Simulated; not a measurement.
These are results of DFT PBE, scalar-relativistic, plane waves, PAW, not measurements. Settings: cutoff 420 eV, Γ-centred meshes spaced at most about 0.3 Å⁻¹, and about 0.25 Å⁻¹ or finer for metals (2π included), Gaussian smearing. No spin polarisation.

These are static total energies at zero pressure.

Two forms of GaP₄ were relaxed alike.

A.

```
Ga P
1.0
     5.78056    0.00000    0.00000
     0.00000    5.78056    0.00000
     0.00000    0.00000    2.47524
Ga P
1 4
Direct
  0.00000 0.00000 0.00000
  0.79541 0.50000 0.00000
  0.20459 0.50000 0.00000
  0.50000 0.79541 0.00000
  0.50000 0.20459 0.00000
```

B.

```
Ga P
1.0
     2.45198   -2.55365    0.00000
     2.45198    2.55365    0.00000
     0.00000    0.00000    7.05849
Ga P
1 4
Cartesian
  2.4520 0.0000 0.0000
  2.4520 -1.3947 4.7079
  2.4520 1.3947 4.7079
  2.4520 1.3947 2.3506
  2.4520 -1.3947 2.3506
```

Task: Which would you expect to be lower, and how large is the difference?

Result: B is lower, by 40 meV/atom. A has space group P4/mmm (No. 123), 16.5 Å³/atom and no gap on its mesh; B has space group Cmmm (No. 65), 17.7 Å³/atom and no gap. Counting P atoms around Ga (those within 1.25 times the shortest such distance or 1.15 times the sum of covalent radii; the shortest distance is added where it is long for a bond), A has Ga 8 from 3.1 Å and B has Ga 4 from 2.7 Å. A holds P–P bonds in all directions (shortest 2.37 Å); B holds P–P nets (shortest 2.32 Å). The lower one is the more open, so pressure narrows the difference. Even the lower one lies +0.20 eV/atom against the reference forms of the elements (uncorrected), so neither is stable at this level. Both come from invented guesses.

In P4/mmm, Cmmm an odd number of electrons in the primitive cell allows no gap without spin; a larger cell or a magnetic state could open one. Cells relaxed within their symmetry can be saddle points.

The preference for B probably reflects a better compromise between Ga–P and P–P bonding, though neither form suits either element. In A, Ga sits in wide channels of the phosphorus framework, with only weak contacts to P, and its closest neighbours are other Ga atoms, one short c repeat away. B gives up these Ga chains for fewer, shorter Ga–P contacts, but these are still long for a covalent bond, and the four P atoms lie in a plane around Ga instead of forming the tetrahedron familiar from zinc-blende GaP.

Phosphorus normally satisfies its valence with three short bonds and a lone pair. Here it has more neighbours at stretched distances, which suggests delocalised, electron-deficient bonding akin to that in the dense metallic forms of the element. This misfit plausibly explains much of the positive energy against the elements. Because zinc-blende GaP forms exothermically, decomposition into GaP and phosphorus should be more favourable still than decomposition into the elements. The ordering therefore ranks two unfavourable frameworks and doesn't identify the preferred structure at this composition.
